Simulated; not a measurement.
**4 guesses for VSn and where they end**

Computed with DFT PBE, scalar-relativistic, plane waves, PAW. Settings: cutoff 420 eV, Γ-centred meshes spaced at most about 0.3 Å⁻¹, and about 0.25 Å⁻¹ or finer for metals (2π included), Gaussian smearing. Collinear spin in cells that started with moments and kept them past the coarse steps, no spin elsewhere.

Each guess was relaxed in cell and atoms at zero pressure, within the symmetry of its start. Temperature and zero-point effects are left out. Coordination counts all near atoms (those within 1.25 times the shortest distance at each site; a plus sign parts nearer from farther groups).

| guess | made from | start group | V start (Å³/atom) | end group | V end (Å³/atom) | coordination at the end | gap on mesh (eV) | largest moment (μB) | E over the lowest end (meV/atom) |
| --- | --- | --- | --- | --- | --- | --- | --- | --- | --- |
| 1 | PrSb type | Fm-3m | 23.6 | Fm-3m (rock salt) | 20.5 | V 6, Sn 6 | 0 | 1.1 | 308 |
| 2 | LiIr type | P-6m2 | 21.9 | P-6m2 | 18.2 | V 6+6, Sn 6+6 | 0 | 0.0 | 0 |
| 3 | NaTl type | Fd-3m | 20.6 | Fd-3m (NaTl (B32)) | 18.4 | V 8+6, Sn 8+6 | 0 | - | 314 |
| 4 | HgTe type | F-43m | 22.8 | ? | ? | ? | ? | ? | ? |

Guess 4 as it starts:

Space group F-43m (No. 216). a = 5.671 Å, b = 5.671 Å, c = 5.671 Å, α = 90.00°, β = 90.00°, γ = 90.00°
| atom | site | symmetry | x | y | z |
| --- | --- | --- | --- | --- | --- |
| V | 4c | -43m | 0.2500 | 0.2500 | 0.2500 |
| Sn | 4a | -43m | 0.0000 | 0.0000 | 0.0000 |

Task: Fill in the missing row: what does this guess relax into, and where does it rank?

Result: It ends in the zinc blende type, space group F-43m (No. 216), with a = 6.150 Å, 29.1 Å³/atom and no gap, with moments up to 1.1 μB. It lies 1.07 eV/atom over the lowest end, above guess 3 and so the highest of the set. Counting all near atoms, this end has V 4, Sn 4 and the lowest (guess 2) has V 6+6, Sn 6+6.

```yaml
crystal:
  lattice:
    - [0.00000, 3.07496, 3.07496]
    - [3.07496, 0.00000, 3.07496]
    - [3.07496, 3.07496, 0.00000]
  atoms:
    - { symbol: V, position: [0.75000, 0.75000, 0.75000] }
    - { symbol: Sn, position: [0.00000, 0.00000, 0.00000] }
```

Energies over the elements count from the elements' standard structures at the same level, with no fitted energy shifts. The references include grey tin.

Task: Is the lowest end bound against the elements?

Result: No: its formation energy is +0.23 eV/atom. A positive value: parting into the elements would lower its energy.

For metals, differences of a few meV/atom aren't resolved. The magnetic state reached may not be the lowest. Trial moments died out on the coarse mesh in Fd-3m; another magnetic start might hold. Cells relaxed within their symmetry can be saddle points. A lower structure may well exist outside this small set. Some structure types and database cells were kept out of the candidates from the start, so a known form may be missing.

Wall time of the runs, where recorded: PBE single point (4 atoms), 8.9 s; PBE cell relaxation (4 runs, 2 to 4 atoms), 44 s to 8.3 min each. They ran on one thread of Intel Xeon Platinum 8259CL (Skylake/Cascade Lake). Launch command: `dft run input.yaml --threads 1 --pin off --max-ram 2560MiB --backend cpu --events-out ev --progress --plain --runs-dir out`. The times give a sense of scale, and aren't a controlled comparison. The hosts were shared, and the program was a development build.
